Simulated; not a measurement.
# Notes on ScAu2

```
CELL_PARAMETERS angstrom
0.00000 3.80638 3.80638
3.80638 0.00000 3.80638
3.80638 3.80638 0.00000
ATOMIC_POSITIONS crystal
Sc 0.00000 0.00000 0.00000
Sc 0.25000 0.25000 0.25000
Au 0.62500 0.62500 0.62500
Au 0.12500 0.62500 0.62500
Au 0.62500 0.62500 0.12500
Au 0.62500 0.12500 0.62500
```

Level: PBE, no spin polarisation; 420 eV; 8×8×8 Γ-centred mesh; fermi-dirac occupations (width 0.1 eV); the program, fixed geometry.

What do density and ELF say about some of the short contacts?

Au–Au at 2.69 Å: least valence density 0.42 e/Å³ and ELF 0.26 there. Sc–Au at 3.16 Å: least valence density 0.14 e/Å³ and ELF 0.12 there. Sc–Sc at 3.30 Å: least valence density 0.08 e/Å³ and ELF 0.11 there. Both are smooth PAW fields, read partly inside the augmentation spheres.

Is there a gap?

It is a metal, with about 7 states/eV a cell as the mean within 0.25 eV of the Fermi level, mostly Sc d (61 %) and Au d (16 %).

Is the cell too large or too small?

The pressure is 10.4 GPa (compression positive), so with the atoms held at these fractions the cell would first expand.

How is the charge shared?

Bader charges in e: Sc +1.50, Au -0.75. In the mean Sc gives up most and Au takes most.

Is it stable against the elements?

-0.36 eV an atom against the elements' usual phases (free molecules for gases, crystals otherwise, with no correction for O₂ or N₂), so it is bound against them; other compounds may still compete. Relaxing would lower it.

Origin: a known structure type with other elements, at an estimated volume, so it need not be a known compound.

The run behind this (6 atoms in its input) needed 43 s (wall time) on one thread (processor not recorded). The program was a development build.
